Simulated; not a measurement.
## K-39 NMR of the central transition in K₂CO₃ under strain

Cell: a computed structure from the Materials Project (it need not be an observed phase), relaxed with PBE at fixed cell and then changed (z stretched by 4 %).

```yaml
crystal:
  lattice:
    - [5.74213, 0.00000, 0.00000]
    - [-2.87106, 4.97283, 0.00000]
    - [0.00000, 0.00000, 7.08850]
  atoms:
    - { symbol: K, position: [0.66667, 0.33333, 0.75000] }
    - { symbol: K, position: [0.33333, 0.66667, 0.25000] }
    - { symbol: K, position: [0.00000, 0.00000, 0.50000] }
    - { symbol: K, position: [0.00000, 0.00000, 0.00000] }
    - { symbol: C, position: [0.33333, 0.66667, 0.75000] }
    - { symbol: C, position: [0.66667, 0.33333, 0.25000] }
    - { symbol: O, position: [0.59435, 0.79717, 0.75000] }
    - { symbol: O, position: [0.40565, 0.20283, 0.25000] }
    - { symbol: O, position: [0.79717, 0.59435, 0.25000] }
    - { symbol: O, position: [0.20283, 0.79717, 0.75000] }
    - { symbol: O, position: [0.20283, 0.40565, 0.75000] }
    - { symbol: O, position: [0.79717, 0.20283, 0.25000] }
```

Atoms are numbered from 1 in the order listed; like atoms form one site, named after its first atom.

Method: Kohn–Sham DFT, PBE, plane waves and PAW, scalar-relativistic, 420 eV cutoff, Γ-centred 4×4×3 k-points, Fermi–Dirac smearing 0.02 eV.

K-39 has I = 3/2 and Q = 60.30 mb (Pyykkö 2018); at 35.2 T its Larmor frequency is ν₀ = 70.0 MHz. Only the quadrupole interaction is simulated: positions count from each site's isotropic chemical shift, and shift anisotropy, dipolar and J coupling are left out, though they dominate static lines narrower than about 10 kHz.

The K sites: K1 (atoms 1, 2; 6 O at 2.89 Å); K3 (atoms 3, 4; 6 O at 2.69 Å).

Fitted components of the simulated spectrum:

```csv
component,|C_Q| (MHz),η
A,1.52,0.00
B,6.71,0.00
```

Task: Which site most likely gives which component?

Result: By the calculation, A is K3, B is K1. An axis of threefold or higher order runs through K3 and K1, so V_zz lies along it and η is zero. Like point charges on the first shell alone (each adding as 1/d³) would give the same order.

The run took 8.5 s of wall time (8.5 s of CPU time) and 0.47 GiB at its peak, on 1 thread of Arm Neoverse V1 (aarch64; 8 cores open to the job, memory cap 3.0 GiB, no GPU), a shared host with a load of 0.4 a core.
